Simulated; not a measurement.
## How far is this MgCdTe2 from the hull?

Computed with an electronic-structure code, DFT PBE, scalar-relativistic, plane waves, PAW. All cells share a 420 eV cutoff and Γ-centred k meshes spaced at most about 0.3 Å⁻¹ (2π included). No spin polarisation.

The zero of energy is the elements' standard structures at the same level; no fitted shifts are applied.

Temperature and zero-point effects are left out. These runs have no spin–orbit coupling, which can matter for Te. The reference form of Te is held partly by dispersion forces, which this level lacks.

The competitors are the elements and 14 reference phases of this chemical system (from databases or known types, among them CdTe, Mg15Cd, Mg2Cd, Mg3Cd, Mg5Cd, Mg5Te, Mg7Cd, MgCd), relaxed at the same level; other known phases may be missing.

The candidate was reached from: Mg and Cd ordered on wurtzite sites.

```cif
data_structure
_symmetry_space_group_name_H-M 'P 1'
_symmetry_Int_Tables_number 1
_cell_length_a 4.6445
_cell_length_b 4.6445
_cell_length_c 7.5759
_cell_angle_alpha 90.000
_cell_angle_beta 90.000
_cell_angle_gamma 120.000
_cell_volume 141.53
loop_
_atom_site_label
_atom_site_type_symbol
_atom_site_fract_x
_atom_site_fract_y
_atom_site_fract_z
_atom_site_occupancy
Mg1 Mg 0.00000 0.00000 0.49474 1
Cd1 Cd 0.66667 0.33333 0.99939 1
Te1 Te 0.66667 0.33333 0.37765 1
Te2 Te 0.00000 0.00000 0.86821 1
```

Problem. Where does it stand against these competitors?

Solution. Too close to call. Its formation energy is -0.668 eV/atom. The lowest competing mixture at this composition is this:

```tsv
phase	space group	source	share of atoms	ΔE_f (eV/atom)
CdTe	F-43m (No. 216)	COD	0.5000	-0.464
MgTe	P6_3mc (No. 186)	Materials Project	0.5000	-0.883
```

The mixture lies at -0.673 eV/atom, and the candidate lies level with it within the noise. The candidate matches no cell in the subsets of the Crystallography Open Database and the Materials Project at hand. Checks: phonons real on a 2×2×1 q mesh, imaginary between its points (to 11i cm⁻¹, which can come from the interpolation).
